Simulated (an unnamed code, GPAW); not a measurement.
# Cu2S with PBE in single-zeta orbitals from a Python script

These are simulated results from GPAW 26.7.0, not measurements. The cell was built from a prototype and was relaxed with r2SCAN in plane waves (unnamed code). Not every such cell is a known phase. All runs are without spin polarisation.

It is cubic, Fm-3m (No. 225); a = 5.529 Å in the conventional setting, 14.09 Å³ an atom. Around S lie 8 Cu at 2.39 Å; around Cu lie 4 S at 2.39 Å.

The basis is minimal: single zeta, one radial function for each shell that the log's basis lists. It describes the filled bands fairly and the empty ones poorly.

Input script:

```python
import json
from ase import Atoms
from gpaw import GPAW, PW, FermiDirac

atoms = Atoms(['S', 'Cu', 'Cu'],
              cell=[[0.0, 2.76457645, 2.76457645], [2.76457645, 0.0, 2.76457645], [2.76457645, 2.76457645, 0.0]],
              scaled_positions=[[0.0, 0.0, 0.0], [0.25, 0.25, 0.25], [0.75, 0.75, 0.75]],
              pbc=True)
calc = GPAW(mode='lcao', basis='sz(dzp)', h=0.2, xc='PBE', kpts={'size': (6, 6, 6), 'gamma': True},
            occupations=FermiDirac(0.02), maxiter=100, legacy_gpaw=True, txt='gpaw.txt')
atoms.calc = calc
res = {'energy': atoms.get_potential_energy(force_consistent=True)}
res['electrons'] = calc.get_number_of_electrons()
res['k'] = calc.get_ibz_k_points().tolist()
res['levels'] = [calc.get_eigenvalues(kpt=i).tolist() for i in range(len(res['k']))]
points = [[0.0, 0.0, 0.0], [0.5, 0.0, 0.5], [0.625, 0.25, 0.625], [0.375, 0.375, 0.75], [0.5, 0.5, 0.5], [0.5, 0.25, 0.75]]
bands = calc.fixed_density(kpts=points, symmetry='off', txt='bands.txt')
res['points'] = [bands.get_eigenvalues(kpt=i).tolist() for i in range(len(points))]
json.dump(res, open('results.json', 'w'))
print('free energy (eV):', round(res['energy'], 5))
```

Command: `python run.py`.

The log gpaw.txt, trimmed of paths, versions and times, then the last line on the terminal. An iter line gives the energy in eV and the logarithms of the changes of orbitals (plane waves alone) and density (c: converged):

```
___ ___ ___ _ _ _
 |   |   |_  | | | |

 | | | | | . | | | |

 |__ |  _|___|_____|  26.7.0
 |___|_|

Input parameters:
  basis: sz(dzp)
  h: 0.2
  kpts: {gamma: True,
         size: (6, 6, 6)}
  maxiter: 100
  mode: lcao
  occupations: {fixmagmom: False,
                name: fermi-dirac,
                width: 0.02}
  xc: PBE

System changes: positions, numbers, cell, pbc, initial_charges, initial_magmoms

Initialize ...

species:
  S:
    name:    Sulfur
    Z:       16.0
    valence: 6
    core:    10
    charge:  0.0  # [|e|]
    compensation charges:
      type: gauss
      rc: 0.24  # [Å]
      lmax: 2
    cutoffs:
      filter: 1.77  # [Å]
      core: 1.66  # [Å]
    projectors
    | kind |    occ | energy [eV] | rcut [Å] |

    |------|--------|-------------|----------|

    |   3s |  2.000 |     -17.254 |    0.974 |

    |   3p |  4.000 |      -7.008 |    0.979 |

    |    s |        |       9.957 |    0.974 |

    |    p |        |      20.203 |    0.979 |

    |    d |        |       0.000 |    0.900 |

    LCAO basis set for S:
      Name: sz(dzp)
      Number of radial functions: 2
      Number of spherical harmonics: 4
        l=0, rc=5.5156 Bohr: 3s-sz confined orbital
        l=1, rc=6.9375 Bohr: 3p-sz confined orbital
      Number of RI-basis functions 0

  Cu:
    name:    Copper
    Z:       29.0
    valence: 11
    core:    18
    charge:  0.0  # [|e|]
    compensation charges:
      type: gauss
      rc: 0.33  # [Å]
      lmax: 2
    cutoffs:
      filter: 2.06  # [Å]
      core: 2.43  # [Å]
    projectors
    | kind |    occ | energy [eV] | rcut [Å] |

    |------|--------|-------------|----------|

    |   4s |  1.000 |      -4.609 |    1.164 |

    |   4p |  0.000 |      -0.698 |    1.164 |

    |   3d | 10.000 |      -5.039 |    1.058 |

    |    s |        |      22.603 |    1.164 |

    |    p |        |      26.513 |    1.164 |

    |    d |        |      22.172 |    1.058 |

    LCAO basis set for Cu:
      Name: sz(dzp)
      Number of radial functions: 2
      Number of spherical harmonics: 6
        l=0, rc=8.9688 Bohr: 4s-sz confined orbital
        l=2, rc=5.1719 Bohr: 3d-sz confined orbital
      Number of RI-basis functions 0

Reference energy: -100900.523580  # eV

Spin-paired calculation

Convergence criteria:
 Maximum [total energy] change in last 3 cyles: 0.0005 eV / valence electron
 Maximum integral of absolute [dens]ity change: 0.0001 electrons / valence electron
 Maximum integral of absolute [eigenst]ate change: 4e-08 eV^2 / valence electron
 Maximum number of scf [iter]ations: 100
 (Square brackets indicate name in SCF output, whereas a 'c' in
 the SCF output indicates the quantity has converged.)

Symmetries present (total): 48

  ( 1  0  0)  ( 1  0  0)  ( 1  0  0)  ( 1  0  0)  ( 1  0 -1)  ( 1  0 -1)
  ( 1  0 -1)  ( 1 -1  0)  ( 0  1  0)  ( 0  0  1)  ( 1  0  0)  ( 1 -1  0)
  ( 1 -1  0)  ( 1  0 -1)  ( 0  0  1)  ( 0  1  0)  ( 1 -1  0)  ( 1  0  0)

  ( 1  0 -1)  ( 1  0 -1)  ( 1 -1  0)  ( 1 -1  0)  ( 1 -1  0)  ( 1 -1  0)
  ( 0  1 -1)  ( 0  0 -1)  ( 1  0  0)  ( 1  0 -1)  ( 0 -1  1)  ( 0 -1  0)
  ( 0  0 -1)  ( 0  1 -1)  ( 1  0 -1)  ( 1  0  0)  ( 0 -1  0)  ( 0 -1  1)

  ( 0  1  0)  ( 0  1  0)  ( 0  1  0)  ( 0  1  0)  ( 0  1 -1)  ( 0  1 -1)
  ( 1  0  0)  ( 0  1 -1)  ( 0  0  1)  (-1  1  0)  ( 1  0 -1)  ( 0  1  0)
  ( 0  0  1)  (-1  1  0)  ( 1  0  0)  ( 0  1 -1)  ( 0  0 -1)  (-1  1  0)

  ( 0  1 -1)  ( 0  1 -1)  ( 0  0  1)  ( 0  0  1)  ( 0  0  1)  ( 0  0  1)
  ( 0  0 -1)  (-1  1  0)  ( 1  0  0)  ( 0  1  0)  ( 0 -1  1)  (-1  0  1)
  ( 1  0 -1)  ( 0  1  0)  ( 0  1  0)  ( 1  0  0)  (-1  0  1)  ( 0 -1  1)

  ( 0  0 -1)  ( 0  0 -1)  ( 0  0 -1)  ( 0  0 -1)  ( 0 -1  1)  ( 0 -1  1)
  ( 1  0 -1)  ( 0  1 -1)  ( 0 -1  0)  (-1  0  0)  ( 1 -1  0)  ( 0  0  1)
  ( 0  1 -1)  ( 1  0 -1)  (-1  0  0)  ( 0 -1  0)  ( 0 -1  0)  (-1  0  1)

  ( 0 -1  1)  ( 0 -1  1)  ( 0 -1  0)  ( 0 -1  0)  ( 0 -1  0)  ( 0 -1  0)
  ( 0 -1  0)  (-1  0  1)  ( 1 -1  0)  ( 0  0 -1)  ( 0 -1  1)  (-1  0  0)
  ( 1 -1  0)  ( 0  0  1)  ( 0 -1  1)  (-1  0  0)  ( 1 -1  0)  ( 0  0 -1)

  (-1  1  0)  (-1  1  0)  (-1  1  0)  (-1  1  0)  (-1  0  1)  (-1  0  1)
  ( 0  1  0)  ( 0  1 -1)  (-1  0  1)  (-1  0  0)  ( 0  0  1)  ( 0 -1  1)
  ( 0  1 -1)  ( 0  1  0)  (-1  0  0)  (-1  0  1)  ( 0 -1  1)  ( 0  0  1)

  (-1  0  1)  (-1  0  1)  (-1  0  0)  (-1  0  0)  (-1  0  0)  (-1  0  0)
  (-1  1  0)  (-1  0  0)  ( 0  0 -1)  ( 0 -1  0)  (-1  1  0)  (-1  0  1)
  (-1  0  0)  (-1  1  0)  ( 0 -1  0)  ( 0  0 -1)  (-1  0  1)  (-1  1  0)

216 k-points: 6 x 6 x 6 Monkhorst-Pack grid + [1/12,1/12,1/12]
16 k-points in the irreducible part of the Brillouin zone
       k-points in crystal coordinates                weights
   0:     0.00000000    0.00000000    0.00000000          1/216
   1:     0.16666667    0.16666667    0.00000000          6/216
   2:     0.16666667    0.16666667    0.16666667          8/216
   3:     0.33333333    0.16666667    0.16666667         12/216
   4:     0.33333333    0.33333333   -0.33333333         12/216
   5:     0.33333333    0.33333333    0.00000000          6/216
   6:     0.33333333    0.33333333    0.16666667         24/216
   7:     0.33333333    0.33333333    0.33333333          8/216
   8:     0.50000000    0.33333333   -0.33333333         24/216
   9:     0.50000000    0.33333333   -0.16666667         12/216
          ...
  15:     0.50000000    0.50000000    0.50000000          4/216

Wave functions: LCAO
  Diagonalizer: Serial LAPACK
  Atomic Correction: dense with blas
  Data-type: complex

Occupation numbers: Fermi-Dirac:
  width: 0.0200  # eV

Eigensolver
   LCAO using direct dense diagonalizer

Densities:
  Coarse grid: 16*16*16 grid
  Fine grid: 32*32*32 grid
  Total Charge: 0.000000

Density mixing:
  Method: separate
  Backend: msr1
  Linear mixing parameter: 0.05
  old densities: 10
  Width of damping distribution: 1.1
  Damping of long wavelength oscillations: 20

Hamiltonian:
  XC and Coulomb potentials evaluated on a 32*32*32 grid
  Using the PBE Exchange-Correlation functional
  Interpolation: tri-quintic (5. degree polynomial)
  Poisson solver: FastPoissonSolver using
    Stencil: 12*3+1=37 point O(h^6) finite-difference Laplacian
    FFT axes: [np.int64(0), np.int64(1), np.int64(2)]
    FST axes: []

XC parameters: PBE with 2 nearest neighbor stencil

Total number of cores used: 1

Number of atoms: 3
Number of atomic orbitals: 16
Number of bands in calculation: 16
Number of valence electrons: 28
Bands to converge: occupied
Positions:
   0 S      0.000000    0.000000    0.000000    ( 0.0000,  0.0000,  0.0000)
   1 Cu     1.382288    1.382288    1.382288    ( 0.0000,  0.0000,  0.0000)
   2 Cu     4.146865    4.146865    4.146865    ( 0.0000,  0.0000,  0.0000)

Unit cell:
           periodic     x           y           z      points  spacing
  1. axis:    yes    0.000000    2.764576    2.764576    16     0.1995
  2. axis:    yes    2.764576    0.000000    2.764576    16     0.1995
  3. axis:    yes    2.764576    2.764576    0.000000    16     0.1995

  Lengths:   3.909702   3.909702   3.909702
  Angles:   60.000000  60.000000  60.000000

Effective grid spacing dv^(1/3) = 0.2177

iter:   1    -6.293785        c
iter:   2    -6.247934        c -1.49
iter:   3    -5.964353        c -1.52
iter:   4    -5.957041        c -2.58
iter:   5    -5.955982c       c -2.99
iter:   6    -5.955419c       c -3.21
iter:   7    -5.955420c       c -4.11c

Converged after 7 iterations.

Energy contributions relative to reference atoms: (reference = -100900.523580)

Kinetic:       +146.650523
Potential:     -127.860631
External:        +0.000000
XC:             -25.002975
Entropy (-ST):   -0.001872
Local:           +0.258599
SIC:             +0.000000
--------------------------
Free energy:     -5.956356
Extrapolated:    -5.955420

Showing only first 2 kpts
 Kpt  Band  Eigenvalues  Occupancy
  0    12     10.32293    0.00002
  0    13     10.32293    0.00002
  0    14     10.32490    0.00002
  0    15     17.94673    0.00000

  1    12      9.88949    1.99994
  1    13      9.89063    1.99993
  1    14     10.69432    0.00000
  1    15     14.29023    0.00000

Fermi level: 10.09654

No gap
No difference between direct/indirect transitions

free energy (eV): -5.95636
```

The gap in the log is over the mesh alone; results.json adds the listed points. PBE in single-zeta orbitals gives no gap (an overlap of 0.41 eV at the points read). On the same cell, plane-wave PBE (unnamed code, 8×8×8 k points and the special points) gives no gap at the points read and r2SCAN no gap at the points read; on shared hosts these took about 2.5 and 6.2 core-seconds on the 3-atom cell.
